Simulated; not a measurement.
Computed with an electronic-structure code (plane waves, PAW, 420 eV cutoff): PBE+U (U_eff = 6 eV on X's open shell), scalar-relativistic, collinear spin, 8×8×4 k-mesh, Gaussian smearing of 0.05 eV; PAW files: the program's generated set soft_2.

A compound XSe has these computed properties.

| Item | Value |
| --- | --- |
| Space group | Fm-3m (No. 225) |
| Conventional cell | a = 5.845 Å, b = 5.845 Å, c = 5.845 Å, α = 90.00°, β = 90.00°, γ = 90.00° |
| Volume | 24.96 Å³/atom |
| Band gap | zero (metallic) |
| Density of states at the Fermi level | 0.43 states/(eV·atom) |
| Magnetic state | antiferromagnetic |
| Site spin moments | X 7.13, -7.13 μB |
| Spin moment of the cell | 0.00 μB |
| Bader charges | X 1.50; Se -1.50 e |
| f electrons (orthogonalised atomic orbitals) | X 7.04 |
| Bulk modulus (Birch–Murnaghan) | 76 GPa |
| Pressure derivative B0′ | 4.6 |

Sites: X on 4b, Se on 4a.

Which element is X?
A. Tb
B. Eu
C. Sm
D. Gd

D. X is Gd, so the compound is GdSe.

The start was a prototype's sites filled with these elements; the Crystallography Open Database holds the compound in this structure.

For elements this heavy, spin–orbit coupling would shift levels and gaps; it isn't included here. The run wasn't fully tested for a lower electronic state. Site moments are of spin, integrated over atomic spheres. The relaxed cell is 4 % larger in volume than the cell of this structure in the Crystallography Open Database (24.02 Å³/atom, 1963).

Cost: 8 of the runs behind this (inputs of 4 atoms) needed 38 s to 1.9 min of wall time each (median 40 s), on 2 threads of Arm Neoverse N1. Launch command: `dft run input.yaml --threads 2 --pin off --max-ram 3072MiB --backend cpu --events-out ev --progress --plain --runs-dir out`. The hosts were shared with other jobs. The program was a development build.
